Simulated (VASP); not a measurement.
# ScAlN2 (ordered alloy on wurtzite lattice): gaps by functional in VASP

```yaml
crystal:
  lattice:
    - [3.32230, 0.00000, 0.00000]
    - [-1.66115, 2.87719, 0.00000]
    - [0.00000, 0.00000, 5.16664]
  atoms:
    - { symbol: Al, position: [0.33333, 0.66667, 0.99899] }
    - { symbol: Sc, position: [0.66667, 0.33333, 0.48570] }
    - { symbol: N, position: [0.33333, 0.66667, 0.36206] }
    - { symbol: N, position: [0.66667, 0.33333, 0.90325] }
```

All runs share this cell. Band v is the last that the valence electrons fill when counted band by band, and c is the next. A negative gap between them is a band overlap, as in a metal.

```
 level  gap (eV)  least direct gap (eV)  pressure (GPa)
   PBE      3.20                   3.20             3.1
   LDA      3.08                   3.08            -4.8
PBEsol      3.14                   3.14            -0.9
```

Wall-clock times with 4 atoms in the input: LDA single point, 1.9 min; PBE single point, 2 min; PBEsol single point, 2.1 min. They ran on one MPI rank of Intel Xeon Platinum 8488C. This isn't a like-for-like benchmark. The hosts were shared with other jobs.
